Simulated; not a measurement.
Method: DFT PBE, scalar-relativistic, plane waves, PAW. All cells share a 420 eV cutoff and Γ-centred k meshes spaced about 0.3 Å⁻¹ or finer (0.25 for metals, 2π included). No spin polarisation in the final relaxations.

Temperature and zero-point effects are left out. All come from trial cells, and lower structures may exist.

Task: Order these relaxed structures of InBiSe4 by energy, lowest first, with the energy over the lowest of them.
A.

Space group I-4 (No. 82). a = 5.954 Å, b = 5.954 Å, c = 11.137 Å, α = 90.00°, β = 90.00°, γ = 90.00°
```csv
atom,site,symmetry,x,y,z
In,2d,-4..,0.5000,0.0000,0.2500
Bi,2a,-4..,0.0000,0.0000,0.0000
Se,8g,1,0.2217,0.7168,0.1439
```

B.

Space group P4/mmm (No. 123). a = 5.480 Å, b = 5.480 Å, c = 5.573 Å, α = 90.00°, β = 90.00°, γ = 90.00°
| atom | site | symmetry | x | y | z |
| --- | --- | --- | --- | --- | --- |
| In | 1a | 4/mmm | 0.0000 | 0.0000 | 0.0000 |
| Bi | 1c | 4/mmm | 0.5000 | 0.5000 | 0.0000 |
| Se | 4i | 2mm. | 0.0000 | 0.5000 | 0.7307 |

C.

Space group P2/m (No. 10). a = 5.822 Å, b = 4.282 Å, c = 7.547 Å, α = 90.00°, β = 107.13°, γ = 90.00°
| atom | site | symmetry | x | y | z |
| --- | --- | --- | --- | --- | --- |
| In | 1a | 2/m | 0.0000 | 0.0000 | 0.0000 |
| Bi | 1f | 2/m | 0.0000 | 0.5000 | 0.5000 |
| Se | 2m | m | 0.7521 | 0.0000 | 0.6451 |
| Se | 2n | m | 0.2887 | 0.5000 | 0.9134 |

D.

Space group P-3m1 (No. 164). a = 4.139 Å, b = 4.139 Å, c = 10.621 Å, α = 90.00°, β = 90.00°, γ = 120.00°
| atom | site | symmetry | x | y | z |
| --- | --- | --- | --- | --- | --- |
| In | 1a | -3m. | 0.0000 | 0.0000 | 0.0000 |
| Bi | 1b | -3m. | 0.0000 | 0.0000 | 0.5000 |
| Se | 2d | 3m. | 0.3333 | 0.6667 | 0.1395 |
| Se | 2d | 3m. | 0.3333 | 0.6667 | 0.6615 |

Result: C (0 meV/atom), D (63 meV/atom), A (135 meV/atom), B (177 meV/atom). Forms: C P2/m; D P-3m1; A I-4; B P4/mmm. Counting Se atoms around Bi and In (those within 1.25 times the shortest such distance or 1.15 times the sum of covalent radii, 1.27 where that leaves under three; a plus sign parts nearer from farther groups; the shortest distance is added where it exceeds 1.18 times the sum of covalent radii): C has In 2+4, Bi 6; D has In 6, Bi 6; A has In 4, Bi 4; B has In 8 from 3.1 Å, Bi 8. C holds Se–Se pairs (shortest 2.42 Å); B holds Se–Se pairs (shortest 2.57 Å) (bonds between like non-metal atoms; other contacts aren't counted).

No dispersion correction is applied, so the spacing and binding between layers, chains or molecules are poorly described (P-3m1), and this can change margins and order among such cells. These runs have no spin–orbit coupling, which can matter for Bi. Kohn–Sham gaps at this level usually fall short of measured ones. The missing spin–orbit coupling can work the other way here. The P2/m cell has imaginary phonons, to 18i cm⁻¹ on its k mesh, which in a cell without a gap can be an artefact. Without a clear test, and held by symmetry: P-3m1, I-4 and P4/mmm. Some candidate types were left out of the draw beforehand, so a known form may be missing.

Timing: 8 of the runs behind this (PBE cell relaxation; inputs of 6 atoms) took 21 s to 12 min of wall time each (median 83 s), on one thread of Intel Xeon Platinum 8259CL (Skylake/Cascade Lake). Launch command: `dft run input.yaml --threads 1 --pin off --max-ram 2560MiB --backend cpu --events-out ev --progress --plain --runs-dir out`. The hosts were shared, and the program was a development build.
